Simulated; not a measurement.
Computed with an electronic-structure code, DFT PBE, scalar-relativistic, plane waves, PAW. Settings: cutoff 420 eV, Γ-centred meshes spaced at most about 0.3 Å⁻¹, and about 0.25 Å⁻¹ or finer for metals (2π included), Gaussian smearing. No spin polarisation.

Each guess is relaxed in cell and atoms at zero pressure, on a coarse mesh first where it starts far from rest and then on a converged one. The steps can't lower the symmetry of the start, but it can rise. Energies are static (0 K, no zero-point motion).

Two unrelaxed guesses for SiBr5:

A.

```
CELL_PARAMETERS angstrom
0.00000 4.60191 4.60191
4.60191 0.00000 4.60191
4.60191 4.60191 0.00000
ATOMIC_POSITIONS crystal
Si 0.75000 0.75000 0.75000
Br 0.25000 0.25000 0.25000
Br 0.89147 0.89147 0.89147
Br 0.89147 0.89147 0.32560
Br 0.89147 0.32560 0.89147
Br 0.32560 0.89147 0.89147
```

B.

```
CELL_PARAMETERS angstrom
-3.34552 3.40575 4.04536
3.34552 -3.40575 4.04536
3.34552 3.40575 -4.04536
ATOMIC_POSITIONS crystal
Si 0.00000 0.00000 0.00000
Br 0.00000 0.50000 0.50000
Br 0.56784 0.34303 0.22481
Br 0.88177 0.65697 0.22481
Br 0.11823 0.34303 0.77519
Br 0.43216 0.65697 0.77519
```

Task: Do they relax into the same structure? If not, which is lower?

Result: No. A ends lower, by 123 meV/atom. A: F-43m at 32.5 Å³/atom → F-43m at 56.0 Å³/atom; B: Immm at 30.7 Å³/atom → Immm at 39.5 Å³/atom. Counting Br atoms around Si (those within 1.25 times the shortest such distance or 1.15 times the sum of covalent radii, 1.27 where that leaves under three; a plus sign parts nearer from farther groups), the end of A has Si 4 and the end of B has Si 4+2. End of A. Conventional cell: a = 11.038 Å. Si has 4 Br at 2.21 Å; Br on a site of symmetry -43m is surrounded by 12 Br at 4.61 Å (long against the sum of covalent radii); Br on a site of symmetry 3m has 1 Si at 2.21 Å, 3 Br at 3.61 Å, 3 Br at 4.20 Å and 3 Br at 4.61 Å. End of B. Conventional cell: a = 5.288 Å, b = 6.795 Å, c = 13.194 Å. Si has 4 Br at 2.33 Å and 2 Br at 2.64 Å; around Br on a site of symmetry mmm lie 2 Si at 2.64 Å; Br on a site of symmetry m is surrounded by 1 Si at 2.33 Å.

Ends held by symmetry can be saddle points. Neither end is the lowest form computed: that has space group P-3m1 (No. 164) and lies 230 meV/atom below the better end. No dispersion correction is applied, so the spacing and binding between layers, chains or molecules are poorly described (F-43m, Immm), and this can change margins and order among such cells. In F-43m, Immm an odd number of electrons in the primitive cell allows no gap without spin; a larger cell or a magnetic state could open one. Some structure types and database cells were kept out of the candidates from the start, so a known form may be missing.
